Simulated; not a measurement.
Below is a relaxed structure of SbAs. The cell was relaxed from a distorted copy of a database structure.

All numbers below come from DFT PBE, scalar-relativistic, plane waves, PAW. Cutoff 420 eV, Γ-centred mesh, Gaussian smearing, no spin polarisation.

```xyz
2
Lattice="2.0502 1.1837 3.6903 -2.0502 1.1837 3.6903 0.0000 -2.3673 3.6903" Properties=species:S:1:pos:R:3 pbc="T T T"
Sb    0.0000    0.0000    8.5278
As    0.0000    0.0000    2.5530
```

Energies over the elements count from the elements' standard structures at the same level, with no fitted energy shifts.

Question: Find its symmetry and describe it.

Answer: R3m (No. 160). Conventional cell: a = 4.100 Å, c = 11.071 Å. Sb has 3 As at 2.75 Å and 3 As at 3.29 Å; As has 3 Sb at 2.75 Å and 3 Sb at 3.29 Å.

Question: How far does it lie from the elements in energy?

Answer: −0.01 eV/atom. The formation energy is too near zero to say whether this cell lies below the elements.

Question: Is it a metal?

Answer: Yes, bands cross the Fermi level on the 18×18×18 mesh.

The last run used an 18×18×18 mesh for its 2-atom cell and Gaussian smearing of 0.10 eV. The k mesh leaves some 4 meV/atom of noise in the energy of each metallic cell. These runs have no spin–orbit coupling, which can matter for Sb. The zero gap may come from the functional, which often closes small gaps. The reference form of As is held partly by dispersion forces, which this level lacks. Symmetry constrained the relaxation, so the result can be a saddle point.

Wall time of the runs with 2 atoms in the input, where recorded: PBE single point, 9.3 s; PBE cell relaxation (3 runs), 63 s to 8.5 min each. They ran on one thread of Intel Xeon at 2.5 GHz (Skylake/Cascade Lake). Launch command: `dft run input.yaml --threads 1 --pin off --max-ram 2560MiB --backend cpu --events-out ev --progress --plain --runs-dir out`. This isn't a like-for-like benchmark. The hosts were shared, so the times are rough. The program was a development build.
